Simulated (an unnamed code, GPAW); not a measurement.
## Ballistic transport through benzene-1,4-diselenol between two Au chains, from relaxation to T(E)

How well does benzene-1,4-diselenol between two Au chains conduct once its atoms have relaxed, and how much do cheaper levels lose?

Method: unnamed-code plane waves; relaxation of the junction with the lead ends held, in the first sound run; inputs show where later runs differ, in GPAW 26.7.0 and the unnamed code.

## 1. The starting structure

The cell holds 24 atoms: 12 Au, 2 Se, 6 C and 4 H. Its edges and angles: a = 10.803 Å, b = 11.344 Å, c = 36.490 Å, α = 90.0°, β = 90.0°, γ = 90.0°. Regions: left lead, 6 atoms (6 Au); channel, 12 atoms (2 Se, 6 C and 4 H); right lead, 6 atoms (6 Au). Vacuum lies along a and b. The structure is stacked along c, and the current runs across the ab planes.

## 2. Relaxation

Transmission follows bond lengths closely, so the atoms between the held lead ends are relaxed first, from a slightly shaken start that lets symmetry break.

Input file input.yaml:

```yaml
crystal:
  lattice:
    - [10.8030083123, 0.0, 0.0]
    - [0.0, 11.3437205175, 0.0]
    - [0.0, 0.0, 36.4897956559]
  atoms:
    - { symbol: Au, position: [0.5, 0.5, 0.0356263985] }
    - { symbol: Au, position: [0.5, 0.5, 0.1068791954] }
    - { symbol: Au, position: [0.5, 0.5, 0.1781319923] }
    - { symbol: Au, position: [0.5, 0.5, 0.2493847893] }
    - { symbol: Au, position: [0.5037510311, 0.5009073494, 0.3196814366] }
    - { symbol: Au, position: [0.4994804619, 0.4991022401, 0.3917031996] }
    - { symbol: Se, position: [0.5016575301, 0.2832461297, 0.4098333418] }
    - { symbol: C, position: [0.4968676874, 0.286003718, 0.4623583127] }
    - { symbol: H, position: [0.3026852476, 0.2847349512, 0.467571211] }
    - { symbol: H, position: [0.7001728946, 0.2840382562, 0.4661519224] }
    - { symbol: C, position: [0.385530225, 0.2876578692, 0.4797314479] }
    - { symbol: C, position: [0.6134951038, 0.2818272129, 0.4817362311] }
    - { symbol: C, position: [0.3885939145, 0.2900971241, 0.5185812564] }
    - { symbol: C, position: [0.6063456428, 0.282887559, 0.5189659158] }
    - { symbol: H, position: [0.306295779, 0.2880746919, 0.5349615905] }
    - { symbol: H, position: [0.696720342, 0.2851565214, 0.5336093182] }
    - { symbol: C, position: [0.5032474107, 0.2850085067, 0.538131734] }
    - { symbol: Se, position: [0.5045014045, 0.284320605, 0.590934394] }
    - { symbol: Au, position: [0.4962664366, 0.4993765756, 0.6087915305] }
    - { symbol: Au, position: [0.5033117001, 0.4963194085, 0.6772862917] }
    - { symbol: Au, position: [0.5, 0.5, 0.7506152107] }
    - { symbol: Au, position: [0.5, 0.5, 0.8218680077] }
    - { symbol: Au, position: [0.5, 0.5, 0.8931208046] }
    - { symbol: Au, position: [0.5, 0.5, 0.9643736015] }
kpoints:
  mp_grid: { grid: [1, 1, 2] }
hamiltonian:
  xc: pbe
scf:
  occupations: { method: fermi_dirac, width: 0.1 }
relax:
  f_tol: 0.03
  max_steps: 80
  constraints: [{ sites: [0, 1, 2, 3, 20, 21, 22, 23] }]
```

The run is started by

```
$ dft run input.yaml --threads 4 --pin off --max-ram 8192MiB --backend cpu --events-out ev --progress --plain --runs-dir out
```

Numbers of over 12 decimals in the logs are rounded to 6 here.

The log of the run:

```text
Engine: dft, aarch64-unknown-linux-gnu
Pseudopotentials: kind: paw
Pseudopotential: Au, paw, valence charge 19, recommended cutoff 420 eV (normal), Au.paw
Pseudopotential: Se, paw, valence charge 16, recommended cutoff 420 eV (normal), Se.paw
Pseudopotential: C, paw, valence charge 4, recommended cutoff 420 eV (normal), C.paw
Pseudopotential: H, paw, valence charge 1, recommended cutoff 420 eV (normal), H.paw
Functional definition: PBE
  parameter kappa = 0.804
  parameter beta = 0.066725
  exchange = pbe_x(kappa = kappa, mu = beta*pi^2/3)
  correlation = pbe_c(beta = beta)
Crystal: 24 atoms, lattice volume = 4471.690 Å³
Basis set: ecut = 420 eV, 87277 PW (Γ), exchange–correlation on 150×160×500 points (8 copies of the dense FFT grid, shifted against one another)
Bands: 173, of which v1, the nominal top of the filled ones, is band 144 counted from 1 (143 counted from 0)
Symmetry: 1 space group operations
Space group: P1 (ITA 1), of the structure as read, at distance tolerance 1.6e-4 Å
k-points: 2
Non-local potential: Au, projectors of the file, l = 0: 3, l = 1: 2, l = 2: 2, l = 3: 1
Non-local potential: Se, projectors of the file, l = 0: 2, l = 1: 2, l = 2: 3, l = 3: 1
Non-local potential: C, projectors of the file, l = 0: 2, l = 1: 2, l = 2: 1
Non-local potential: H, projectors of the file, l = 0: 2, l = 1: 1
PAW form: soft (Blöchl's): semilocal exchange-correlation on the pseudo side does not see the compensation charge
PAW one-centre angular grid: Au, 590 points (default); XC on 64 Gauss nodes
PAW one-centre angular grid: Se, 590 points (default); XC on 64 Gauss nodes
PAW one-centre angular grid: C, 110 points (default); XC on 64 Gauss nodes
PAW one-centre angular grid: H, 110 points (default); XC on 64 Gauss nodes
Initial density: superposition of atomic densities (neutral atoms: chi_scale 0, normalization atom), corrected by the library's trained network
Initial wavefunctions: pseudopotential atomic-orbital guess
Functional: x = pbe(κ = 0.804, μ = 0.219515), c = pbe(β = 0.066725)
SCF iter   1: F=—  HF=-170280.703650 eV  |F-HF|=—  |Δ(HF+E_count)|=         —  Δρ=5.82e-3  dr2=1.55e1  ethr=1.77e-3  ⟨swp⟩=8.5  Hψ=1409  notcnv=0  defer=23
preconditioner: auto → LDOS  [metal: Δε(μ)=0.062 eV  Ē_g=7.111 eV  σ=0.100 eV  W_gap=0.15  n_scr=366 (ndim 8)  ℏωp=7.3 eV  f_vac=0.828  D(μ)=12.83/eV (n_scr^D=28)  β→1.0]
SCF iter   2: F=—  HF=-170280.980074 eV  |F-HF|=—  |Δ(HF+E_count)|=   2.76e-1  Δρ=9.69e-3  dr2=1.55e1  ethr=1.77e-3  ⟨swp⟩=3.0  Hψ=542  notcnv=0  defer=40
SCF iter   3: F=—  HF=-170280.430888 eV  |F-HF|=—  |Δ(HF+E_count)|=   5.49e-1  Δρ=6.11e-3  dr2=7.12e0  ethr=1.77e-3  ⟨swp⟩=3.5  Hψ=420  notcnv=0  defer=28
SCF iter   4: F=—  HF=-170280.066945 eV  |F-HF|=—  |Δ(HF+E_count)|=   3.64e-1  Δρ=1.27e-3  dr2=1.79e-1  ethr=1.77e-3  ⟨swp⟩=2.0  Hψ=355  notcnv=0  defer=28
SCF iter   5: F=—  HF=-170280.055215 eV  |F-HF|=—  |Δ(HF+E_count)|=   1.17e-2  Δρ=6.18e-4  dr2=5.65e-2  ethr=6.21e-5  ⟨swp⟩=2.0  Hψ=562  notcnv=0  defer=29
SCF iter   6: F=—  HF=-170280.053537 eV  |F-HF|=—  |Δ(HF+E_count)|=   1.68e-3  Δρ=3.55e-4  dr2=3.16e-2  ethr=1.96e-5  ⟨swp⟩=2.0  Hψ=352  notcnv=0  defer=29
SCF iter   7: F=—  HF=-170280.052358 eV  |F-HF|=—  |Δ(HF+E_count)|=   1.18e-3  Δρ=1.92e-4  dr2=4.03e-3  ethr=1.10e-5  ⟨swp⟩=2.0  Hψ=308  notcnv=0  defer=29
SCF iter   8: F=—  HF=-170280.051648 eV  |F-HF|=—  |Δ(HF+E_count)|=   7.10e-4  Δρ=9.57e-5  dr2=8.85e-4  ethr=1.40e-6  ⟨swp⟩=2.0  Hψ=472  notcnv=0  defer=29
SCF iter   9: F=—  HF=-170280.051645 eV  |F-HF|=—  |Δ(HF+E_count)|=   2.86e-6  Δρ=4.85e-5  dr2=2.31e-4  ethr=3.07e-7  ⟨swp⟩=2.0  Hψ=479  notcnv=0  defer=29
SCF iter  10: F=-170280.051692 eV  HF=-170280.051683 eV  |F-HF|=8.45e-6  |Δ(HF+E_count)|=   3.82e-5  Δρ=1.49e-5  dr2=2.16e-5  ethr=7.81e-9  ⟨swp⟩=4.0  Hψ=1342  notcnv=0
SCF 1 converged in 10 iterations: F = -170280.051692 eV  dr2 = 2.16e-5
  greatest PAW one-centre occupation: 1.000 electrons in one spin orbital (limit 2), on the Au atom at site 5 (counted from 0), in its partial waves of l = 0
relax step   1: F+E_penalty+E_count = -170280.05169165 eV  Δ(F+E_penalty+E_count) = +0.000e0 eV  max|allowed force component| = 5.539e0 eV/Å  Δτ_max = 0.0000 Å  (10 SCF iters, dr2 threshold 2.25e-5 eV, accepted)
Initial density: handed on by an earlier stage of this run
Initial wavefunctions: those handed on with the density
iter 1 solved again at ethr=2.89e-4 eV; its pass at ethr=3.10e-3 eV (dr2=8.32e-1 eV) is discarded
SCF iter   1: F=—  HF=-170280.932264 eV  |F-HF|=—  |Δ(HF+E_count)|=         —  Δρ=3.92e-3  dr2=7.61e-1  ethr=2.89e-4  ⟨swp⟩=2.0  Hψ=1317  notcnv=0  defer=32
preconditioner: auto → LDOS  [metal: Δε(μ)=0.114 eV  Ē_g=7.095 eV  σ=0.100 eV  W_gap=0.28  n_scr=366 (ndim 8)  ℏωp=7.3 eV  f_vac=0.827  D(μ)=13.81/eV (n_scr^D=28)  β→1.0]
SCF iter   2: F=—  HF=-170280.905102 eV  |F-HF|=—  |Δ(HF+E_count)|=   2.72e-2  Δρ=2.22e-3  dr2=4.01e-1  ethr=2.64e-4  ⟨swp⟩=3.0  Hψ=763  notcnv=0  defer=32
SCF iter   3: F=—  HF=-170280.802570 eV  |F-HF|=—  |Δ(HF+E_count)|=   1.03e-1  Δρ=6.02e-4  dr2=3.90e-2  ethr=1.39e-4  ⟨swp⟩=3.0  Hψ=754  notcnv=0  defer=32
SCF iter   4: F=—  HF=-170280.796366 eV  |F-HF|=—  |Δ(HF+E_count)|=   6.20e-3  Δρ=2.08e-4  dr2=3.67e-3  ethr=1.36e-5  ⟨swp⟩=2.0  Hψ=606  notcnv=0  defer=34
SCF iter   5: F=—  HF=-170280.796328 eV  |F-HF|=—  |Δ(HF+E_count)|=   3.79e-5  Δρ=6.94e-5  dr2=4.39e-4  ethr=1.27e-6  ⟨swp⟩=2.0  Hψ=569  notcnv=0  defer=34
SCF iter   6: F=—  HF=-170280.796743 eV  |F-HF|=—  |Δ(HF+E_count)|=   4.15e-4  Δρ=3.59e-5  dr2=1.12e-4  ethr=1.52e-7  ⟨swp⟩=2.0  Hψ=466  notcnv=0  defer=34
SCF iter   7: F=—  HF=-170280.796853 eV  |F-HF|=—  |Δ(HF+E_count)|=   1.10e-4  Δρ=1.75e-5  dr2=3.37e-5  ethr=3.89e-8  ⟨swp⟩=2.0  Hψ=469  notcnv=0  defer=34
SCF iter   8: F=-170280.796865 eV  HF=-170280.796859 eV  |F-HF|=5.44e-6  |Δ(HF+E_count)|=   5.91e-6  Δρ=1.00e-5  dr2=9.54e-6  ethr=1.17e-8  ⟨swp⟩=4.0  Hψ=953  notcnv=0
SCF 2 converged in 8 iterations: F = -170280.796865 eV  dr2 = 9.54e-6
  greatest PAW one-centre occupation: 1.000 electrons in one spin orbital (limit 2), on the Au atom at site 18 (counted from 0), in its partial waves of l = 0
relax step   2: F+E_penalty+E_count = -170280.79686475 eV  Δ(F+E_penalty+E_count) = -7.452e-1 eV  max|allowed force component| = 2.191e0 eV/Å  Δτ_max = 0.1946 Å  (8 SCF iters, dr2 threshold 1.00e-4 eV, accepted)
SCF iter   1: F=—  HF=-170281.032311 eV  |F-HF|=—  |Δ(HF+E_count)|=         —  Δρ=2.71e-3  dr2=2.40e-1  ethr=2.36e-3  ⟨swp⟩=6.0  Hψ=915  notcnv=0  defer=16
[...]
relax step  49: F+E_penalty+E_count = -170282.07016221 eV  Δ(F+E_penalty+E_count) = +6.346e-4 eV  max|allowed force component| = 1.416e-1 eV/Å  Δτ_max = 0.1950 Å  (8 SCF iters, dr2 threshold 2.60e-6 eV, rejected (line search))
relax step  50: F+E_penalty+E_count = -170282.07252961 eV  Δ(F+E_penalty+E_count) = -1.733e-3 eV  max|allowed force component| = 4.671e-2 eV/Å  Δτ_max = 0.0954 Å  (10 SCF iters, accepted)
relax step  51: F+E_penalty+E_count = -170282.07373895 eV  Δ(F+E_penalty+E_count) = -1.209e-3 eV  max|allowed force component| = 4.802e-2 eV/Å  Δτ_max = 0.0879 Å  (7 SCF iters, dr2 threshold 1.07e-6 eV, accepted)
relax step  52: F+E_penalty+E_count = -170282.07412344 eV  Δ(F+E_penalty+E_count) = -3.845e-4 eV  max|allowed force component| = 4.721e-2 eV/Å  Δτ_max = 0.0569 Å  (6 SCF iters, dr2 threshold 1.13e-6 eV, accepted)
relax step  53: F+E_penalty+E_count = -170282.07463668 eV  Δ(F+E_penalty+E_count) = -5.132e-4 eV  max|allowed force component| = 4.509e-2 eV/Å  Δτ_max = 0.0631 Å  (6 SCF iters, dr2 threshold 2.16e-6 eV, accepted)
relax step  54: F+E_penalty+E_count = -170282.07529101 eV  Δ(F+E_penalty+E_count) = -6.543e-4 eV  max|allowed force component| = 4.166e-2 eV/Å  Δτ_max = 0.0899 Å  (6 SCF iters, dr2 threshold 1.85e-6 eV, accepted)
relax step  55: F+E_penalty+E_count = -170282.07583944 eV  Δ(F+E_penalty+E_count) = -5.484e-4 eV  max|allowed force component| = 3.414e-2 eV/Å  Δτ_max = 0.0842 Å  (6 SCF iters, dr2 threshold 1.48e-6 eV, accepted)
relax step  56: F+E_penalty+E_count = -170282.07624457 eV  Δ(F+E_penalty+E_count) = -4.051e-4 eV  max|allowed force component| = 2.325e-2 eV/Å  Δτ_max = 0.0801 Å  (8 SCF iters, accepted)
relax step  57: F+E_penalty+E_count = -170282.07327750 eV  Δ(F+E_penalty+E_count) = +2.967e-3 eV  max|allowed force component| = 1.200e-1 eV/Å  Δτ_max = 0.1959 Å  (10 SCF iters, rejected (line search))
relax step  58: F+E_penalty+E_count = -170282.07613345 eV  Δ(F+E_penalty+E_count) = +1.111e-4 eV  max|allowed force component| = 2.673e-2 eV/Å  Δτ_max = 0.0506 Å  (10 SCF iters, accepted)
relax step  59: F+E_penalty+E_count = -170282.07506533 eV  Δ(F+E_penalty+E_count) = +1.068e-3 eV  max|allowed force component| = 7.290e-2 eV/Å  Δτ_max = 0.0976 Å  (10 SCF iters, rejected (line search))
relax step  60: F+E_penalty+E_count = -170282.07677122 eV  Δ(F+E_penalty+E_count) = -6.378e-4 eV  max|allowed force component| = 9.538e-3 eV/Å  Δτ_max = 0.0480 Å  (9 SCF iters, accepted)
SCF iter   1: F=—  HF=-170282.079854 eV  |F-HF|=—  |Δ(HF+E_count)|=         —  Δρ=5.65e-4  dr2=9.46e-3  ethr=3.62e-5  ⟨swp⟩=4.0  Hψ=775  notcnv=0  defer=11
preconditioner: auto → LDOS  [metal: Δε(μ)=0.213 eV  Ē_g=7.102 eV  σ=0.100 eV  W_gap=0.46  n_scr=366 (ndim 8)  ℏωp=7.3 eV  f_vac=0.827  D(μ)=13.08/eV (n_scr^D=28)  β→1.0]
SCF iter   2: F=—  HF=-170282.079993 eV  |F-HF|=—  |Δ(HF+E_count)|=   1.38e-4  Δρ=3.16e-4  dr2=9.22e-3  ethr=3.28e-6  ⟨swp⟩=3.0  Hψ=704  notcnv=0  defer=15
SCF iter   3: F=—  HF=-170282.077387 eV  |F-HF|=—  |Δ(HF+E_count)|=   2.61e-3  Δρ=7.33e-5  dr2=4.74e-4  ethr=3.20e-6  ⟨swp⟩=2.0  Hψ=569  notcnv=0  defer=15
SCF iter   4: F=—  HF=-170282.077274 eV  |F-HF|=—  |Δ(HF+E_count)|=   1.13e-4  Δρ=1.98e-5  dr2=1.93e-5  ethr=1.64e-7  ⟨swp⟩=2.0  Hψ=567  notcnv=0  defer=15
SCF iter   5: F=—  HF=-170282.076841 eV  |F-HF|=—  |Δ(HF+E_count)|=   4.33e-4  Δρ=5.40e-6  dr2=1.20e-6  ethr=6.70e-9  ⟨swp⟩=2.0  Hψ=566  notcnv=0  defer=15
SCF iter   6: F=—  HF=-170282.076843 eV  |F-HF|=—  |Δ(HF+E_count)|=   2.01e-6  Δρ=1.78e-6  dr2=1.43e-7  ethr=4.15e-10  ⟨swp⟩=2.0  Hψ=471  notcnv=0  defer=15
SCF iter   7: F=-170282.076844 eV  HF=-170282.076844 eV  |F-HF|=1.57e-7  |Δ(HF+E_count)|=   9.39e-7  Δρ=7.27e-7  dr2=3.75e-8  ethr=3.47e-11  ⟨swp⟩=4.0  Hψ=1080  notcnv=0
SCF 61 converged in 7 iterations: F = -170282.076844 eV  dr2 = 3.75e-8
relax step  61: F+E_penalty+E_count = -170282.07684441 eV  Δ(F+E_penalty+E_count) = -7.319e-5 eV  max|allowed force component| = 1.191e-2 eV/Å  Δτ_max = 0.0391 Å  (7 SCF iters, accepted)
SCF converged after 7 iterations
Free energy (F): -170282.076844 eV
Harris-Foulkes:  -170282.076844 eV  (|F-HF|=1.57e-7)
Internal energy: -170281.620939 eV  (E = F + TS)
E sigma→0 (E₀):  -170281.848892 eV
Entropy (-TS):   -0.455906 eV (-18.996 meV/atom)
Fermi energy:    -4.418389 eV
--- Per-component energies (eV) ---
  E_band       = -9166.550104
  E_kinetic    = 8093.637277
  E_local      = -103631.850722  (includes V_loc(G=0)·N_el)
  E_nonlocal   = -120.671101
  E_hartree    = 47163.645154
  E_xc         = -3241.397681
  E_vxc        = -3861.331843  (∫ρ·V_xc dr)
  E_paw        = -120915.510805  (= ΣΔE_a)
  E_vpaw       = -3973.631304  (= ΣTr[D̂ρ^β])
  E_aug_tail   = 0.010741  (compensation charges beyond the density's cutoff)
  E_ewald      = 2370.516198
  E_smearing   = -0.455906  (= −TS)
  E_closure    = -0.000000  (closes the sum)
  Σ components = -170282.076844   (vs F -170282.076844, Δ=0.00e0)
--- Forces (eV/Å), atoms counted from 1 ---
  atom   1  Au     0.00093753    -0.01033460     0.12368789
  atom   2  Au     0.01133153    -0.04636557    -0.16926125
  atom   3  Au    -0.03277571     0.13250830     0.20344477
  atom   4  Au     0.01597884    -0.07456902     0.04498705
  atom   5  Au     0.00093587    -0.00565430    -0.00127596
  atom   6  Au     0.00063701     0.00211002     0.00204490
  atom   7  Se    -0.00002994     0.00051521     0.00778300
  atom   8  C     -0.00135125     0.01102734    -0.00811749
  atom   9  H      0.00071426    -0.00156509     0.00217234
  atom  10  H      0.00012560     0.00238624     0.00435448
  atom  11  C      0.00119786    -0.00306657    -0.00228443
  atom  12  C      0.00050287    -0.00231833     0.00908392
  atom  13  C     -0.00103079     0.00023782    -0.00436609
  atom  14  C     -0.00002106     0.00212520    -0.00215459
  atom  15  H     -0.00028133    -0.00189220    -0.00061690
  atom  16  H      0.00037195     0.00127174    -0.00182743
  atom  17  C      0.00314111    -0.01053822     0.00730810
  atom  18  Se    -0.00335923     0.01102701    -0.01191418
  atom  19  Au     0.00149376    -0.00551809    -0.00044039
  atom  20  Au     0.00190785    -0.00169508    -0.00351500
  atom  21  Au     0.02631806    -0.07379445    -0.04130035
  atom  22  Au    -0.05121049     0.12691670    -0.20321274
  atom  23  Au     0.01935558    -0.04379118     0.16903114
  atom  24  Au     0.00507421    -0.00902999    -0.12358919
  max |Σ_I F_I| component: 3.59e-5 eV/Å
--- Relaxed structure (61 steps of the walk, 58 accepted, 0 SCFs on fresh bases) ---
  F+E_penalty+E_count = -170282.07684441 eV   max|allowed force component| = 1.191e-2 eV/Å
  atoms:
    - { symbol: Au, position: [0.5, 0.5, 0.0356263985] }
    - { symbol: Au, position: [0.5, 0.5, 0.1068791954] }
    - { symbol: Au, position: [0.5, 0.5, 0.1781319923] }
    - { symbol: Au, position: [0.5, 0.5, 0.2493847893] }
    - { symbol: Au, position: [0.476166, 0.594407, 0.314006] }
    - { symbol: Au, position: [0.508036, 0.451516, 0.368149] }
    - { symbol: Se, position: [0.544962, 0.293825, 0.410029] }
    - { symbol: C, position: [0.541816, 0.318397, 0.461192] }
    - { symbol: H, position: [0.493587, 0.503574, 0.466091] }
    - { symbol: H, position: [0.590437, 0.133148, 0.466323] }
    - { symbol: C, position: [0.515526, 0.422918, 0.480969] }
    - { symbol: C, position: [0.570010, 0.214382, 0.481132] }
    - { symbol: C, position: [0.517392, 0.423349, 0.519063] }
    - { symbol: C, position: [0.572040, 0.214855, 0.518849] }
    - { symbol: H, position: [0.496917, 0.504349, 0.533942] }
    - { symbol: H, position: [0.594058, 0.133973, 0.533642] }
    - { symbol: C, position: [0.545856, 0.319329, 0.538817] }
    - { symbol: Se, position: [0.556186, 0.296315, 0.589973] }
    - { symbol: Au, position: [0.509813, 0.451854, 0.631825] }
    - { symbol: Au, position: [0.461954, 0.590334, 0.686049] }
    - { symbol: Au, position: [0.5, 0.5, 0.7506152107] }
    - { symbol: Au, position: [0.5, 0.5, 0.8218680077] }
    - { symbol: Au, position: [0.5, 0.5, 0.8931208046] }
    - { symbol: Au, position: [0.5, 0.5, 0.964374] }
```

Run time: 26 min. Hardware: 4 threads of Arm Neoverse V1, shared host; peak memory 6.7 GiB.

Relaxation path (22 of 61):

```csv
step,energy less that of the first step (eV),largest force component (eV/Å)
1,0.0000,5.5389
4,-1.0079,0.1911
7,-1.2315,0.1242
10,-1.4334,0.1652
12,-1.5572,0.1251
15,-1.6427,0.1446
18,-1.6785,0.2329
21,-1.7550,0.1705
24,-1.8299,0.1242
27,-1.9006,0.1669
30,-1.9510,0.1454
32,-1.9723,0.1201
35,-1.9909,0.0759
38,-2.0011,0.0568
41,-2.0072,0.0710
44,-2.0126,0.0307
47,-2.0177,0.0590
50,-2.0208,0.0467
52,-2.0224,0.0472
55,-2.0241,0.0341
58,-2.0244,0.0267
61,-2.0252,0.0119
```

Relaxation steps 49, 57, 59 were tried and not accepted.

The atoms that moved most (Å):

| atom | dx | dy | dz | length |
| --- | --- | --- | --- | --- |
| H9 | 2.062 | 2.482 | -0.054 | 3.228 |
| H15 | 2.059 | 2.453 | -0.037 | 3.203 |
| H10 | -1.185 | -1.712 | 0.006 | 2.082 |
| C11 | 1.404 | 1.534 | 0.045 | 2.081 |
| C13 | 1.391 | 1.512 | 0.018 | 2.055 |
| H16 | -1.109 | -1.715 | 0.001 | 2.042 |
| Au20 | -0.447 | 1.066 | 0.320 | 1.200 |
| Au5 | -0.298 | 1.061 | -0.207 | 1.121 |

Final coordinates:

```cif
data_structure
_symmetry_space_group_name_H-M 'P 1'
_symmetry_Int_Tables_number 1
_cell_length_a 10.8030
_cell_length_b 11.3437
_cell_length_c 36.4898
_cell_angle_alpha 90.000
_cell_angle_beta 90.000
_cell_angle_gamma 90.000
_cell_volume 4471.69
loop_
_atom_site_label
_atom_site_type_symbol
_atom_site_fract_x
_atom_site_fract_y
_atom_site_fract_z
_atom_site_occupancy
Au1 Au 0.50000 0.50000 0.03563 1
Au2 Au 0.50000 0.50000 0.10688 1
Au3 Au 0.50000 0.50000 0.17813 1
Au4 Au 0.50000 0.50000 0.24938 1
Au5 Au 0.47617 0.59441 0.31401 1
Au6 Au 0.50804 0.45152 0.36815 1
Se7 Se 0.54496 0.29383 0.41003 1
C8 C 0.54182 0.31840 0.46119 1
H9 H 0.49359 0.50357 0.46609 1
H10 H 0.59044 0.13315 0.46632 1
C11 C 0.51553 0.42292 0.48097 1
C12 C 0.57001 0.21438 0.48113 1
C13 C 0.51739 0.42335 0.51906 1
C14 C 0.57204 0.21485 0.51885 1
H15 H 0.49692 0.50435 0.53394 1
H16 H 0.59406 0.13397 0.53364 1
C17 C 0.54586 0.31933 0.53882 1
Se18 Se 0.55619 0.29632 0.58997 1
Au19 Au 0.50981 0.45185 0.63183 1
Au20 Au 0.46195 0.59033 0.68605 1
Au21 Au 0.50000 0.50000 0.75062 1
Au22 Au 0.50000 0.50000 0.82187 1
Au23 Au 0.50000 0.50000 0.89312 1
Au24 Au 0.50000 0.50000 0.96437 1
```

Numbers from this step:

- free energy: -170282.0768 eV
- smearing term TS: 0.4559 eV
- symmetry operations: 1

The relaxation lowered the energy of the cell by 2.03 eV.

(Part 1 of 4 ends here.)

[Logs are printed without paths, hosts, clocks, repeated set-up lines and the standing remarks that a program may print on its own settings, such as how far it seeks lower states.]

[Hosts, paths, dates, database ids (printed as entryN), source tags and the programs' standing remarks are cut or masked in the printed files.]
